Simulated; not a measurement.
The guess for MoW₄ was proposed by analogy with related compounds (R-3m, No. 166). Its size is a guess.

```xyz
5
Lattice="2.2485 1.2982 4.5900 -2.2485 1.2982 4.5900 0.0000 -2.5963 4.5900" Properties=species:S:1:pos:R:3 pbc="T T T"
Mo    0.0000    0.0000    0.0000
W     0.0000    0.0000    5.5080
W     0.0000    0.0000    2.7540
W     0.0000    0.0000   11.0160
W     0.0000    0.0000    8.2620
```

Theory: DFT PBE, scalar-relativistic, plane waves, PAW. Cutoff 420 eV, Gaussian smearing, Γ-centred meshes. Cell and atoms relax first on a coarse mesh, the cell is then made exact in the group found at 0.06 to 0.08 Å, and last on a converged mesh; the steps can't lower the symmetry of their start. No spin polarisation.

A guess keeps its type if space group and coordination stay and the shape of the cell changes little (axis ratios within about 15 %, angles within 6°); the volume may change.

**Question.** Does it keep its structure type, or change into something else?

**Answer.** It keeps its type. The symmetry stays R-3m (No. 166). The volume per atom stays near 16.1 Å³. The shortest distance stays 2.75 Å (Mo–W and W–W). The ratio c/a of the conventional cell changes by a factor of 1.00. Counting neighbours within 15 % of an atom's shortest distance, the start has Mo 8, W 8 and the end Mo 8, W 8.

The last run used a 12×12×12 mesh for its 5-atom cell and Gaussian smearing of 0.10 eV. Spin–orbit coupling, which can matter for W, is left out. A structure relaxed within its symmetry needn't be a true minimum.

Wall-clock times with 5 atoms in the input, where recorded: PBE single point, 25 s; PBE cell relaxation (2 runs), 13 s to 3.5 min each. They ran on one thread of AMD EPYC 7R43 (Zen 3). Launch command: `dft run input.yaml --threads 1 --pin off --max-ram 2560MiB --backend cpu --events-out ev --progress --plain --runs-dir out`. Each time covers all that its run computed. The hosts were shared, so the times are rough. The program was a development build.
